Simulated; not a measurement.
Input

```yaml
crystal:
  lattice:
    - [2.8532156182, 0.0, 0.0]
    - [-1.4266078091, 2.4709572078, 0.0]
    - [0.0, 0.0, 4.7745931981]
  atoms:
    - { symbol: Pd, position: [0.3333333333, 0.6666666667, 0.25] }
    - { symbol: Pd, position: [0.6666666667, 0.3333333333, 0.75] }
hamiltonian:
  xc: r2scan
  pseudopotentials:
    kind: paw
    paw:
      Pd: "pseudopotentials/Pd.paw"
basis:
  ecutwfc: 500
  fft_grid_basis: typed
kpoints:
  mp_grid: { grid: [15, 15, 8], shift: [0, 0, 0] }
magnetization:
  spin_polarized: false
scf:
  occupations: { method: fermi_dirac, width: 0.1 }
  lower_state_search: "off"
output:
  stress: true
```

Terminal output

```
Engine: dft, x86_64-unknown-linux-gnu
Pseudopotentials: kind: paw
Pseudopotential: Pd, paw, valence charge 18, recommended cutoff 500 eV (meta_gga) 
Functional definition: r2SCAN
  parameter k0 = 0.174
  parameter k1 = 0.065
  parameter a1 = 4.9479
  exchange = r2scan_x(k0 = k0, k1 = k1, a1 = a1)
  correlation = r2scan_c
Crystal: 2 atoms, lattice volume = 33.662 Å³
Basis set: ecut = 500 eV, 881 PW (Γ), exchange–correlation on 96×96×144 points (64 copies of the dense FFT grid, shifted against one another)
Bands: 22, of which v1, the nominal top of the filled ones, is band 18 counted from 1 (17 counted from 0)
Symmetry: 24 space group operations
Space group: P63/mmc (ITA 194), of the structure as read, at distance tolerance 3.2e-5 Å
k-points: 135 of 1800
Non-local potential: Pd, projectors of the file, l = 0: 2, l = 1: 2, l = 2: 2, l = 3: 1
PAW form: soft (Blöchl's): semilocal exchange-correlation on the pseudo side does not see the compensation charge
PAW frozen core: Pd, regenerated for the run's functional (the file was generated under x = pbe(κ = 0.804, μ = 0.2195149727645171), c = pbe(β = 0.06672455060314922))
PAW one-centre angular grid: Pd, 590 points (default); XC on 160 Gauss nodes
Initial density: superposition of atomic densities (neutral atoms: chi_scale 0, normalization atom), corrected by the library's trained network
Initial wavefunctions: pseudopotential atomic-orbital guess
Functional: x = r2scan, c = r2scan; τ floored in thin density (d = 2e-4 eV/Å³)
SCF iter   1: F=-13971.238773 eV  HF=-13971.265674 eV  |F-HF|=2.69e-2  |Δ(HF+E_count)|=         —  Δρ=1.96e-2  dr2=1.03e-1  dr2_τ=1.46e-2  ethr=1.77e-3  ⟨swp⟩=5.0  Hψ=12530  notcnv=0
SCF iter   2: F=-13971.287588 eV  HF=-13971.285810 eV  |F-HF|=1.78e-3  |Δ(HF+E_count)|=   2.01e-2  Δρ=8.20e-3  dr2=7.08e-3  dr2_τ=2.28e-3  ethr=2.86e-4  ⟨swp⟩=1.7  Hψ=5085  notcnv=0
SCF iter   3: F=-13971.287426 eV  HF=-13971.288232 eV  |F-HF|=8.07e-4  |Δ(HF+E_count)|=   2.42e-3  Δρ=4.05e-3  dr2=3.59e-3  dr2_τ=1.69e-4  ethr=1.97e-5  ⟨swp⟩=2.1  Hψ=5689  notcnv=0
SCF iter   4: F=-13971.288056 eV  HF=-13971.288072 eV  |F-HF|=1.63e-5  |Δ(HF+E_count)|=   1.61e-4  Δρ=8.13e-4  dr2=2.45e-4  dr2_τ=6.92e-6  ethr=9.97e-6  ⟨swp⟩=2.0  Hψ=4833  notcnv=0
SCF iter   5: F=-13971.288143 eV  HF=-13971.288138 eV  |F-HF|=4.98e-6  |Δ(HF+E_count)|=   6.61e-5  Δρ=2.42e-4  dr2=1.12e-5  dr2_τ=9.61e-7  ethr=6.80e-7  ⟨swp⟩=2.2  Hψ=5125  notcnv=0
SCF iter   6: F=-13971.288154 eV  HF=-13971.288153 eV  |F-HF|=5.92e-7  |Δ(HF+E_count)|=   1.50e-5  Δρ=7.44e-5  dr2=1.50e-6  dr2_τ=6.55e-8  ethr=3.12e-8  ⟨swp⟩=2.0  Hψ=4047  notcnv=0
SCF iter   7: F=-13971.288154 eV  HF=-13971.288154 eV  |F-HF|=7.31e-8  |Δ(HF+E_count)|=   1.22e-6  Δρ=2.41e-5  dr2=1.69e-7  dr2_τ=4.61e-9  ethr=4.18e-9  ⟨swp⟩=2.0  Hψ=4032  notcnv=0
SCF iter   8: F=-13971.288154 eV  HF=-13971.288154 eV  |F-HF|=4.28e-9  |Δ(HF+E_count)|=   1.54e-7  Δρ=3.15e-6  dr2=2.19e-9  dr2_τ=1.83e-10  ethr=2.78e-10  ⟨swp⟩=4.0  Hψ=9739  notcnv=0
SCF 1 converged in 8 iterations: F = -13971.288154 eV  dr2 = 2.19e-9
SCF converged after 8 iterations
Free energy (F): -13971.288154 eV
Harris-Foulkes:  -13971.288154 eV  (|F-HF|=4.28e-9)
Internal energy: -13971.143181 eV  (E = F + TS)
E sigma→0 (E₀):  -13971.215668 eV
Entropy (-TS):   -0.144973 eV (-72.487 meV/atom)
Fermi energy:    16.357416 eV
--- Per-component energies (eV) ---
  E_band       = -409.367403
  E_kinetic    = 1026.254590
  E_local      = -3876.682391  (includes V_loc(G=0)·N_el)
  E_nonlocal   = 436.456840
  E_hartree    = 1563.741384
  E_xc         = -318.019766
  E_vxc        = -461.064107  (∫ρ·V_xc dr)
  E_paw        = -7544.426639  (= ΣΔE_a)
  E_vpaw       = -695.796676  (= ΣTr[D̂ρ^β])
  E_aug_tail   = 0.000213  (compensation charges beyond the density's cutoff)
  E_vtau       = 33.981613  (kinetic-family band-sum trace: ∫τ·v_τ [+ j·A + Jᵃ·Aᵃ] dr)
  E_ewald      = -5257.563239
  E_core_change = -0.904173  (= ΣΔE_core)
  E_smearing   = -0.144973  (= −TS)
  E_closure    = -0.000000  (closes the sum)
  Σ components = -13971.288154   (vs F -13971.288154, Δ=0.00e0)
--- Stress (GPa, compression-positive) ---
      -14.955122       0.000000       0.000000
        0.000000     -14.955122       0.000000
        0.000000       0.000000     -14.924581
  P = ⅓ Tr σ = -14.9449 GPa (-149.449 kbar)
```

Launched by

```sh
dft run input.yaml --threads 1 --pin off --max-ram 3584MiB --backend cpu --events-out ev --progress --plain --runs-dir out
```

On 1 thread of Intel(R) Xeon(R) Platinum 8259CL CPU @ 2.50GHz (Skylake/Cascade Lake) (shared host) this took about 13 s of wall time and 13 s of CPU time.
